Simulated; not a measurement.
# AgI: the cost of one run

Program: an electronic-structure code. Level of theory: DFT PBE, scalar-relativistic. These are calculated values, not measurements.

## 1. The system as given

The structure is hexagonal, space group P6_3mc (No. 186). The conventional cell has a = 4.580 Å, b = 4.580 Å, c = 7.510 Å, α = 90.00°, β = 90.00°, γ = 120.00°. Ag (site symmetry 3m) is surrounded by 4 I at 2.81 to 2.82 Å. Around I (site symmetry 3m) lie 4 Ag at 2.81 to 2.82 Å.

As a file:

```
Ag I
1.0
     4.58000    0.00000    0.00000
    -2.29000    3.96640    0.00000
     0.00000    0.00000    7.51000
Ag I
2 2
Direct
  0.33333 0.66667 0.00000
  0.66667 0.33333 0.50000
  0.33333 0.66667 0.37500
  0.66667 0.33333 0.87500
```

Atoms are numbered in the order of the input: Ag1, Ag2, I3, I4.

## 2. The deformed structure

Space group P6_3mc before, P6_3mc after.

## 3. All-electron LAPW

File input.yaml:

```yaml
crystal:
  lattice:
    - [4.5800015808, 0.0, 0.0]
    - [-2.2900007904, 3.9663977183, 0.0]
    - [0.0, 0.0, 7.3598]
  atoms:
    - { symbol: Ag, position: [0.3333333333, 0.6666666667, 0.0] }
    - { symbol: Ag, position: [0.6666666667, 0.3333333333, 0.5] }
    - { symbol: I, position: [0.3333333333, 0.6666666667, 0.375] }
    - { symbol: I, position: [0.6666666667, 0.3333333333, 0.875] }
kpoints:
  mp_grid: { grid: [8, 8, 4] }
  band_path:
    path:
      - [0.0, 0.0, 0.0]
      - [0.5, 0.0, 0.0]
      - [0.3333333333, 0.3333333333, 0.0]
      - [0.0, 0.0, 0.0]
      - [0.0, 0.0, 0.5]
      - [0.5, 0.0, 0.5]
      - [0.3333333333, 0.3333333333, 0.5]
      - [0.0, 0.0, 0.5]
      - [0.5, 0.0, 0.5]
    npoints: 5
scf:
  occupations: { method: fermi_dirac, width: 0.01 }
hamiltonian:
  xc: pbe
  pseudopotentials: { kind: all_electron, lapw: { basis_error: 0.0005 } }
output:
  forces: true
  stress: true
  eigenvalues: true
```

Run with:

```console
dft run input.yaml --threads 1 --pin off --max-ram 4096MiB --backend cpu --events-out ev --progress --plain --runs-dir out
```

**Question.** How long does this run take on 1 thread of Arm Neoverse V2, shared host, and how much memory does it need?

About 2.6 min, with a peak of 0.62 GiB.
